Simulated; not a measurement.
The numbers come from plane-wave PAW DFT: PBEsol, no spin polarisation, 420 eV, 6×7×3 Γ-centred k points, fermi-dirac occupations (width 0.0457 eV). Nothing was relaxed.

Computed maps in the lattice plane spanned by b (left to right, 3.70 Å, 11 points from zero) and c (bottom to top, 8.99 Å, 26 points from zero), 90° apart, at height 0.000 along a. The fields are smooth PAW ones with compensation charges, not the true ones near nuclei.

Valence density. Digits on a logarithmic scale: 0 up to 0.03 e/Å³, each further digit a factor of 1.6, 9 from 1.3 e/Å³ up:
```
99865445689
99853223589
87642112467
55421001245
22100000012
00000000000
00000000000
00000000000
00000000000
00000000000
00000000000
11000000001
44310000134
76531001356
88753113578
78864224688
27874334787
78864334688
88764334678
76654444566
55557887555
34479999744
44599999954
66699999966
88789999878
99877997789
```

**Question.** The cell is HfBrN. Which atoms lie within 0.2 Å of this plane, and where (fractions of b and c)?

**Answer.** Hf at (0.50, 0.10), N at (0.00, 0.96), Br at (0.00, 0.35). The whole cell:
```
CELL_PARAMETERS angstrom
4.25099 0.00000 0.00000
0.00000 3.69845 0.00000
0.00000 0.00000 8.98637
ATOMIC_POSITIONS crystal
Hf 0.00000 0.50000 0.09500
Hf 0.50000 0.00000 0.90500
N 0.00000 0.00000 0.96500
N 0.50000 0.50000 0.03500
Br 0.00000 0.00000 0.35000
Br 0.50000 0.50000 0.65000
```

Origin: a known structure type with other elements, at an estimated volume, so it need not be a known compound. Caveats: atoms or cell far from equilibrium.

Run time: the run behind this (6 atoms in its input) took 76 s of wall time on one thread (processor not recorded). The program was a development build.
